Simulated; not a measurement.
Two states of CrBrO

```
CELL_PARAMETERS angstrom
3.96442 0.02897 -0.14491
0.02424 3.27341 0.02248
-0.31360 0.05814 8.27276
ATOMIC_POSITIONS crystal
Cr 0.22575 0.25809 0.09447
Cr 0.73743 0.75521 0.89473
O 0.27034 0.73064 0.95424
O 0.76489 0.21367 0.03580
Br 0.25172 0.73643 0.33018
Br 0.77180 0.22700 0.68822
```

Level: r2SCAN, with U_eff = 1.94 eV on Cr d (all-electron-ortho-atomic projectors); 500 eV; 5×6×2 (shifted by 0.5, 0.5, 0.5 steps) mesh; fermi-dirac occupations (width 0.0506 eV); the program, fixed geometry.

State A: Cr1 up, Cr2 down (collinear spin). State B: Cr1 up, Cr2 up (collinear spin).

**Question.** Compare the two self-consistent states.

**Answer.** State B is lower by 1.7 meV an atom at zero smearing.

| state | free energy (meV/atom) | largest moment in a small sphere (μB) | net moment (μB/cell) | gap on mesh (eV) | pressure (GPa) | largest force (eV/Å) |
| --- | --- | --- | --- | --- | --- | --- |
| A | 1.7 | 2.39 | 0.00 | 2.37 | 3.3 | 2.55 |
| B | 0.0 | 2.42 | 6.00 | 1.88 | 3.5 | 2.73 |

Origin: a strained cell with displaced atoms, so it need not be a known compound. Caveats: an odd or shifted mesh can miss the band edges, so this level's true gap may be smaller; atoms or cell far from equilibrium.

Of two timed runs behind this (inputs of 6 atoms), the shorter took 82 s of wall time and the longer 86 s, on one thread (processor not recorded). The program was a development build.
